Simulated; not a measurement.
The system is CsRe.

```xyz
2
Lattice="0.0000 3.4223 3.4223 3.4223 0.0000 3.4223 3.4223 3.4223 0.0000" Properties=species:S:1:pos:R:3 pbc="T T T"
Cs    1.7112    1.7112    1.7112
Re    3.4223    3.4223    3.4223
```

The cell was built by a generator and needn't be a form met in nature.

Base run:

```yaml
Program: an electronic-structure code
Functional: LDA
Potentials_or_basis: built-in PAW
Cutoff: 420 eV
Density_cutoff: 1680 eV
k_mesh: 7 × 7 × 7
Occupations: fermi-dirac, width 0.05 eV
Spin: no spin polarisation
```

Its results: band gap on the k mesh none (metal or under the smearing width); pressure -4.6 GPa.

**Question.** The run is repeated on the same cell with these changes: functional from LDA to r2SCAN; cutoff from 420 eV to 500 eV; density cutoff from 1680 eV to 2000 eV. What comes out?

**Answer.** Band gap on the k mesh none (metal or under the smearing width); pressure -2.1 GPa.

Caveats: the PAW data sets come from PBE, with cores solved anew for the run's functional, which leaves a small shift of forces and pressure.

Not every run made on this cell is shown here.

Wall time of the runs with 2 atoms in the input: LDA band structure, 7.6 s; r2SCAN band structure, 10 s. They ran on 2 threads of Arm Neoverse V2. The times give a sense of scale, and aren't a controlled comparison. The hosts were shared with other jobs. The program was a development build.
